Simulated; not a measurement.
A WS₂ bilayer, stacking AA', relaxed with r2SCAN+rVV10: 4 runs in a plane-wave code, each a calculation of independent-particle optics. In-plane lattice: a = 3.170 Å, b = 3.170 Å, γ = 120.0°; thickness between the outer nuclei 9.38 Å. Around W lie 6 S at 2.41 Å; around S lie 3 W at 2.41 Å. The structure was generated, not taken from experiment, and needn't be the ground state; spin polarisation is off.

```
CELL_PARAMETERS angstrom
3.16971 0.00000 0.00000
-1.58486 2.74505 0.00000
0.00000 0.00000 43.90014
ATOMIC_POSITIONS crystal
W 0.33333 0.66667 0.24761
S 0.66667 0.33333 0.28321
S 0.66667 0.33333 0.21202
W 0.66667 0.33333 0.39021
S 0.33333 0.66667 0.42579
S 0.33333 0.66667 0.35460
```
The sheet repeats along a and b alone.

On meshes this coarse, single peaks can be features of the mesh. No local fields, no excitons; the zone sum runs over the cells of the mesh, and ε∞ includes the bands left out of the spectrum. Up to four peaks are listed, those above 15 % of the tallest and inside the complete range; the four can differ from row to row. Rows marked drawn have settings drawn at random (some not listed).

```csv
functional,k mesh,broadening (eV),scissors (eV),range (eV),settings,direct gap on the mesh before scissors (eV),ε∞ xx,ε∞ yy,ε∞ zz,complete up to (eV),tallest peaks of mean ε₂ (eV)
PBE,9×9×1,0.1,0.00,0–13,chosen,1.81,4.77,4.77,3.09,13.0,2.75 3.25 4.40 4.60
r2SCAN,9×9×1,0.1,0.00,0–13,chosen,1.94,4.47,4.47,2.93,13.0,2.95 3.40 4.70 4.90
PBE,9×9×1,0.1,0.49 (to HSE06),0–13,chosen,1.81,4.35,4.35,2.94,13.0,3.25 3.75 4.90 5.10
LDA,6×6×1,0.15,1.50,0–20,drawn,1.79,3.82,3.82,2.75,20.0,4.50 6.00 10.00 11.40
```

A sheet's ε refers to the whole height of the cell: ε − 1 falls as one over that height, zz lacks the depolarisation, and means are over the plane.

The fundamental gap is indirect (1.46 eV with PBE on 9×9×1); the table holds the direct one.

Spin-orbit coupling is left out, which matters wherever the heavy atoms make up the band edges.

Cost: 4 timed runs behind this (inputs of 6 atoms) took 46 s to 1.7 min of wall time each, on 4 threads of Arm Neoverse V1. Launch command: `dft run input.yaml --threads 4 --pin off --max-ram 5529MiB --backend cpu --events-out ev --progress --plain --runs-dir out`. The hosts were shared with other jobs. The program was a development build.
